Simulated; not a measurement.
**Guessed and relaxed cells of In₅Sb**

This trial cell of In₅Sb was written down by chemical analogy (Pmm2, No. 25). Its size is a guess.

start.xyz

```xyz
12
Lattice="4.5800 0.0000 0.0000 0.0000 4.5800 0.0000 0.0000 0.0000 16.1000" Properties=species:S:1:pos:R:3 pbc="T T T"
In    0.0000    2.2900    9.4024
In    2.2900    0.0000    9.4024
In    0.0000    2.2900    1.6261
In    2.2900    0.0000    4.8622
In    0.0000    2.2900   14.1036
In    2.2900    0.0000   14.1036
In    0.0000    0.0000    7.0035
In    2.2900    2.2900    7.0035
In    0.0000    0.0000   11.8013
In    2.2900    2.2900   11.8013
Sb    2.2900    2.2900    3.2361
Sb    0.0000    0.0000    0.0000
```

All numbers below come from DFT PBE, scalar-relativistic, plane waves, PAW. Cutoff 420 eV, Gaussian smearing, Γ-centred meshes. Cell and atoms relax first on a coarse mesh, the cell is then made exact in the group found at 0.06 to 0.08 Å, and last on a converged mesh; the steps can't lower the symmetry of their start. No spin polarisation.

end.xyz

```xyz
12
Lattice="4.5967 0.0000 0.0000 0.0000 4.6923 0.0000 0.0000 0.0000 17.2747" Properties=species:S:1:pos:R:3 pbc="T T T"
In    0.0000    2.3462    9.9408
In    2.2983    0.0000   10.0761
In    0.0000    2.3462    1.8250
In    2.2983    0.0000    5.2946
In    0.0000    2.3462   14.9478
In    2.2983    0.0000   15.3330
In    0.0000    0.0000    7.4297
In    2.2983    2.3462    7.6256
In    0.0000    0.0000   12.5273
In    2.2983    2.3462   12.6014
Sb    2.2983    2.3462    3.5605
Sb    0.0000    0.0000    0.0681
```

The symmetry stays Pmm2 (No. 25). The volume per atom grows by 10.3 %, from 28.1 to 31.0 Å³. The shortest distance goes from 2.80 Å (In–Sb) to 2.88 Å (In–Sb).

* Volume per atom: 31.05 Å³
* Density: 6.20 g/cm³
* Energy over the elements: +0.04 eV/atom
* Gap on the 8×8×2 mesh of the 12-atom cell: 0 eV (a metal)

Energies over the elements count from the elements' standard structures at the same level, with no fitted energy shifts. It can't be a ground state, since the elements alone are lower.

The last run used Gaussian smearing of 0.10 eV. The k mesh leaves some 4 meV/atom of noise in the energy of each metallic cell. These runs have no spin–orbit coupling, which can matter for Sb. A structure relaxed within its symmetry needn't be a true minimum. Another cell of the same search, in P4/mmm, lies 23 meV/atom lower, so this cell isn't the stable form at this level.

Timing: 3 of the runs behind this (PBE cell relaxation; inputs of 6 to 12 atoms) took 46 s to 7.2 min of wall time each, on one thread of Intel Xeon 6975P-C (Granite Rapids). Launch command: `dft run input.yaml --threads 1 --pin off --max-ram 2560MiB --backend cpu --events-out ev --progress --plain --runs-dir out`. The hosts were shared, so the times are rough. The program was a development build.
